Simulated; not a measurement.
Rb2NaFeF6 single point

The input, for the program (plane waves, PAW):

```yaml
crystal:
  lattice:
    - [0.0, 4.359461, 4.359461]
    - [4.359461, 0.0, 4.359461]
    - [4.359461, 4.359461, 0.0]
  atoms:
    - { symbol: Rb, position: [0.25, 0.25, 0.25] }
    - { symbol: Rb, position: [0.75, 0.75, 0.75] }
    - { symbol: Fe, position: [0.0, 0.0, 0.0] }
    - { symbol: F, position: [0.7769, 0.2231, 0.2231] }
    - { symbol: F, position: [0.2231, 0.7769, 0.2231] }
    - { symbol: F, position: [0.2231, 0.7769, 0.7769] }
    - { symbol: F, position: [0.7769, 0.2231, 0.7769] }
    - { symbol: F, position: [0.2231, 0.2231, 0.7769] }
    - { symbol: F, position: [0.7769, 0.7769, 0.2231] }
    - { symbol: Na, position: [0.5, 0.5, 0.5] }
  symmetry: { tolerance: 0.0003 }
kpoints:
  mp_grid: { grid: [7, 7, 7], shift: [0, 0, 0] }
  band_path:
    path:
      - [0.375, 0.375, 0.75]
      - [0.0, 0.0, 0.0]
      - [0.5, 0.5, 0.5]
      - [0.5, 0.25, 0.75]
      - [0.5, 0.0, 0.5]
    npoints: 13
magnetization:
  spin_polarized: false
scf:
  occupations: { method: methfessel_paxton, width: 0.168 }
  lower_state_search: "off"
  max_iter: 200
hamiltonian:
  pseudopotentials: { kind: paw }
  xc: pbe
basis:
  ecutwfc: 420
  fft_grid_basis: typed
output:
  forces: true
  stress: true
  eigenvalues: true
  bader: true
  populations: true
  elf: true
  write_potential: true
  volumetric_format: npy
  dos:
    e_range: [-12, 8]
    de: 0.05
    projected: { site_lists: { F: [F], Fe: [Fe], Na: [Na], Rb: [Rb] } }
checkpoint:
  read: saved_state
```

The run starts from an earlier solution of this cell. 

Excerpt of what it printed:

```
Pseudopotentials: kind: paw
Pseudopotential: Rb, paw, valence charge 9, recommended cutoff 420 eV (normal), Rb.paw
Pseudopotential: Fe, paw, valence charge 16, recommended cutoff 420 eV (normal), Fe.paw
Pseudopotential: F, paw, valence charge 7, recommended cutoff 420 eV (normal), F.paw
Pseudopotential: Na, paw, valence charge 9, recommended cutoff 420 eV (normal), Na.paw
Functional definition: PBE
  exchange = pbe_x(kappa = kappa, mu = beta*pi^2/3)
  correlation = pbe_c(beta = beta)
Crystal: 10 atoms, lattice volume = 165.702 Å³
Basis set: ecut = 420 eV, 3287 PW (Γ), exchange–correlation on 90×90×90 points (8 copies of the dense FFT grid, shifted against one another)
Bands: 53, of which v1, the nominal top of the filled ones, is band 43 counted from 1 (42 counted from 0)
Symmetry: 48 space group operations
Space group: Fm-3m (ITA 225), of the structure as read, at distance tolerance 1.6e-3 Å
k-points: 20 of 343
Initial density: read from a saved state, or passed on in memory by an earlier SCF of this step, an earlier step, the calling program or the single point that the run made first
Functional: x = pbe(κ = 0.804, μ = 0.2195), c = pbe(β = 0.0667)
Free energy (F): -17359.8376 eV
Harris-Foulkes:  -17359.8376 eV  (|F-HF|=3.17e-8)
Internal energy: -17359.7704 eV  (E = F + TS)
E sigma→0 (E₀):  -17359.8208 eV
Entropy (-TS):   -0.0672 eV (-6.716 meV/atom)
Fermi energy:    4.2783 eV
--- Forces (eV/Å), atoms counted from 1 ---
  atom   1  Rb     0.0000     0.0000     0.0000
  atom   2  Rb     0.0000     0.0000     0.0000
  atom   3  Fe     0.0000     0.0000     0.0000
  atom   4  F     -0.5471     0.0000     0.0000
  atom   5  F      0.0000    -0.5471     0.0000
  atom   6  F      0.5471     0.0000     0.0000
  atom   7  F      0.0000     0.5471     0.0000
  atom   8  F      0.0000     0.0000    -0.5471
  atom   9  F      0.0000     0.0000     0.5471
  atom  10  Na     0.0000     0.0000     0.0000
--- Stress (GPa, compression-positive) ---
       -4.1442       0.0000       0.0000
        0.0000      -4.1442       0.0000
        0.0000       0.0000      -4.1442
  P = ⅓ Tr σ = -4.1442 GPa (-41.442 kbar)
--- Löwdin populations: 10 sites ---
  site symbol       q [e]
     0     Rb      8.1410
     1     Rb      8.1410
     2     Fe     14.6948
     3      F      7.5939
     4      F      7.5939
     5      F      7.5939
     6      F      7.5939
     7      F      7.5939
     8      F      7.5939
     9     Na      8.2037
  spilling = 0.0030 (of n_electrons = 85.0000)
--- Bader charges: 10 sites ---
  site symbol  charge [e]  shift [e]
     0     Rb      0.9007     0.0000
     1     Rb      0.9007     0.0000
     2     Fe      1.6754     0.0032
     3      F     -0.7311     0.0005
     4      F     -0.7311     0.0005
     5      F     -0.7311     0.0005
     6      F     -0.7311     0.0005
     7      F     -0.7311     0.0005
     8      F     -0.7311     0.0005
     9     Na      0.9097     0.0004
```

Origin: a known structure type with other elements, at an estimated volume, so it need not be a known compound. Caveats: no spin polarisation, so a magnetic state may lie lower; wide smearing.

Time and hardware: the run behind this (10 atoms in its input) took 58 s on one thread (processor not recorded). The program was a development build.
